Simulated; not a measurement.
Method: DFT PBE, scalar-relativistic, plane waves, PAW. Settings: cutoff 420 eV, Γ-centred meshes spaced at most about 0.3 Å⁻¹, and about 0.25 Å⁻¹ or finer for metals (2π included), Gaussian smearing. No spin polarisation in the final relaxations.

Temperature and zero-point effects are left out. All come from trial cells, and lower structures may exist.

Question: Order these relaxed structures of Sn2Sb2Te by energy, lowest first, with the energy over the lowest of them.
A.

```
CELL_PARAMETERS angstrom
5.50096 0.00000 0.00000
-2.75048 4.76397 0.00000
0.00000 0.00000 6.22118
ATOMIC_POSITIONS crystal
Sn 0.33333 0.66667 0.50000
Sn 0.66667 0.33333 0.50000
Sb 0.33333 0.66667 0.00000
Sb 0.66667 0.33333 0.00000
Te 0.00000 0.00000 0.50000
```

B.

```
CELL_PARAMETERS angstrom
4.33688 0.00000 0.00000
-2.16844 3.75585 0.00000
0.00000 0.00000 9.46871
ATOMIC_POSITIONS crystal
Sn 0.33333 0.66667 0.60585
Sn 0.66667 0.33333 0.39415
Sb 0.33333 0.66667 0.20991
Sb 0.66667 0.33333 0.79009
Te 0.00000 0.00000 0.00000
```

C.

```
CELL_PARAMETERS angstrom
0.00000 8.27603 3.14636
3.06970 0.00000 3.14636
3.06970 8.27603 0.00000
ATOMIC_POSITIONS crystal
Sn 0.64150 0.44653 0.55347
Sn 0.44653 0.64150 0.35850
Sb 0.22074 0.22074 0.27926
Sb 0.72074 0.72074 0.77926
Te 0.96048 0.96048 0.03952
```

D.

```
CELL_PARAMETERS angstrom
8.58217 0.00000 0.00000
0.00000 8.58217 0.00000
0.00000 0.00000 4.01542
ATOMIC_POSITIONS crystal
Sn 0.85889 0.35889 0.50000
Sn 0.35889 0.14111 0.50000
Sn 0.64111 0.85889 0.50000
Sn 0.14111 0.64111 0.50000
Sb 0.66399 0.16399 0.00000
Sb 0.33601 0.83601 0.00000
Sb 0.16399 0.33601 0.00000
Sb 0.83601 0.66399 0.00000
Te 0.00000 0.00000 0.00000
Te 0.50000 0.50000 0.00000
```

Answer: C (0 meV/atom), B (25 meV/atom), A (64 meV/atom), D (96 meV/atom). Forms: C Fmm2; B P-3m1; A P6/mmm; D P4/mbm. Counting Sb or Te atoms around Sn (for each partner element, those within 1.25 times its shortest distance or 1.15 times the sum of covalent radii, where it is the nearest in units of that sum or under 1.3; a plus sign parts groups by distance over the sum of covalent radii): C has Sn 7; B has Sn 3+1; A has Sn 5; D has Sn 6.

Spin–orbit coupling, which can matter for Sb and Te, is left out. Cells relaxed within their symmetry can be saddle points. Some candidate types were left out of the draw beforehand, so a known form may be missing.

Cost: 4 of the runs behind this (PBE cell relaxation; inputs of 5 to 10 atoms) needed 4 to 31 min of wall time each, on one thread of Intel Xeon at 2.5 GHz (Skylake/Cascade Lake). Launch command: `dft run input.yaml --threads 1 --pin off --max-ram 2560MiB --backend cpu --events-out ev --progress --plain --runs-dir out`. The hosts were shared, so the times are rough. The program was a development build.
